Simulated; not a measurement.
**Polymorphs of Mg₂ZnTe₃**

Method: DFT PBE, scalar-relativistic, plane waves, PAW. All cells share a 420 eV cutoff and Γ-centred k meshes spaced at most about 0.3 Å⁻¹ (about 0.25 or finer for metals, 2π included). No spin polarisation.

Formation energies are uncorrected and refer to the elements' standard structures at the same level.

All energies are static (0 K, no zero-point motion). Only the structures computed here compete, so a lower one can exist. The k mesh leaves some 4 meV/atom of noise in the energy of each metallic cell. Weakly bound directions are ill-defined at this level, which has no dispersion term (P-6m2 at 37.8 Å³/atom), and this can change margins and order among such cells. Spin–orbit coupling, which can matter for Te, is left out. Kohn–Sham gaps at this level usually fall short of measured ones. The missing spin–orbit coupling can work the other way here. Zn atoms have no neighbour within bonding distance in P6/mmm, so such a cell has in effect fallen apart. The reference form of Te is held partly by dispersion forces, which this level lacks.

Invented guesses were relaxed alike, and ends that match in structure were merged. ΔE counts from the first row. Coordination counts Te atoms around Mg and Zn (those within 1.25 times the shortest such distance or 1.15 times the sum of covalent radii, 1.27 where that leaves under three; a plus sign parts nearer from farther groups; the shortest distance is added where it exceeds 1.18 times the sum of covalent radii). The ends were matched against large subsets of the Crystallography Open Database and the Materials Project, so a missing match doesn't prove that a structure is unreported.

| # | reached from | type and space group | atoms | Å³/atom | coordination | ΔE (meV/atom) | gap on mesh (eV) | in databases |
| --- | --- | --- | --- | --- | --- | --- | --- | --- |
| 1 | Mg and Zn ordered on wurtzite sites | P6_3mc (No. 186) | 12 | 32.8 | Mg 4, Zn 4 | 0 | 1.41 | no match |
| 2 | Mg and Zn ordered on nickel arsenide sites | P-6m2 (No. 187) | 12 | 25.9 | Mg 6, Zn 6 | 132 | 0.00 | no match |
| 3 | Mg and Zn ordered on nickel arsenide sites | P-3m1 (No. 164) | 12 | 25.9 | Mg 6, Zn 6 | 135 | 0.00 | no match |
| 4 | Mg and Zn ordered on nickel arsenide sites | P6_3/mmc (No. 194) | 12 | 25.9 | Mg 6, Zn 6 | 136 | 0.07 | no match |
| 5 | Mg and Zn ordered on rock salt sites | I4/mmm (No. 139) | 6 | 25.9 | Mg 6, Zn 6 | 149 | 0.00 | no match |
| 6 | Li3LaP2 type (P-3m1) | P-3m1 (No. 164) | 6 | 25.9 | Mg 6, Zn 6 | 153 | 0.00 | no match |
| 7 | random cell | P-6m2 (No. 187) | 6 | 37.8 | Mg 3+1, Zn 3 | 173 | 0.00 | no match |
| 8 | ErCo3B2 type (P6/mmm) | P6/mmm (No. 191) | 6 | 31.8 | Mg 6, Zn 12 from 4.2 Å | 615 | 0.00 | no match |
| 9 | Zr2Al3Ni type (R-3m) | R-3m (No. 166) | 6 | 29.4 | Mg 3, Zn 6 | 629 | 0.00 | no match |
| 10 | Ti2Cr3Si type (P6_3/mmc) | P6_3/mmc (No. 194) | 12 | 30.3 | Mg 3, Zn 6 | 647 | 0.00 | no match |
| 11 | Ba2Si3Au type (P-6m2) | P-6m2 (No. 187) | 6 | 26.2 | Mg 9 from 3.5 Å, Zn 5 from 3.1 Å | 768 | 0.00 | no match |

The lowest: Space group P6_3mc (No. 186), hexagonal, a = 4.516 Å, c = 22.307 Å. Mg on its first site has 4 Te at 2.79–2.83 Å; Mg on its second site is surrounded by 4 Te at 2.79–2.82 Å; Zn is surrounded by 4 Te at 2.68–2.74 Å; Te on its first site is surrounded by 1 Zn at 2.68 Å and 3 Mg at 2.79 Å; Te on its second site has 3 Zn at 2.74 Å and 1 Mg at 2.83 Å; 1 more site not described. Its energy over the elements is −0.727 eV/atom. Whether it is stable depends on the other phases of the system, which aren't compared here. An observed structure of this formula, if there is one, may be missing.

```
CELL_PARAMETERS angstrom
4.51649 0.00000 0.00000
-2.25824 3.91139 0.00000
0.00000 0.00000 22.30666
ATOMIC_POSITIONS crystal
Mg 0.33333 0.66667 0.33744
Mg 0.33333 0.66667 0.66637
Mg 0.66667 0.33333 0.16637
Mg 0.66667 0.33333 0.83744
Zn 0.33333 0.66667 0.00190
Zn 0.66667 0.33333 0.50190
Te 0.33333 0.66667 0.12223
Te 0.33333 0.66667 0.46433
Te 0.33333 0.66667 0.79273
Te 0.66667 0.33333 0.29273
Te 0.66667 0.33333 0.62223
Te 0.66667 0.33333 0.96433
```

The second: Space group P-6m2 (No. 187), hexagonal, a = 4.197 Å, c = 20.373 Å. Around Mg on its first site lie 6 Te at 2.98 Å and 2 Mg at 3.46 Å; around Mg on its second site lie 6 Te at 2.98–2.99 Å, 1 Zn at 3.36 Å and 1 Mg at 3.46 Å; Zn has 6 Te at 2.91–2.92 Å, 1 Zn at 3.27 Å and 1 Mg at 3.36 Å; Te on a site of symmetry -6m2 is surrounded by 6 Mg at 2.98 Å; 3 more sites not described. Counting Te atoms around Mg and Zn, the first has Mg 4, Zn 4 and the second has Mg 6, Zn 6. Cells relaxed within their symmetry can be saddle points.

```
Mg Zn Te
1.0
     4.19657    0.00000    0.00000
    -2.09828    3.63433    0.00000
     0.00000    0.00000   20.37318
Mg Zn Te
4 2 6
Direct
  0.00000 0.00000 0.08487
  0.00000 0.00000 0.74523
  0.00000 0.00000 0.91513
  0.00000 0.00000 0.25477
  0.00000 0.00000 0.41980
  0.00000 0.00000 0.58020
  0.33333 0.66667 0.00000
  0.33333 0.66667 0.34044
  0.33333 0.66667 0.65956
  0.66667 0.33333 0.16983
  0.66667 0.33333 0.50000
  0.66667 0.33333 0.83017
```

Some structure types and database cells were kept out of the candidates from the start, so a known form may be missing.
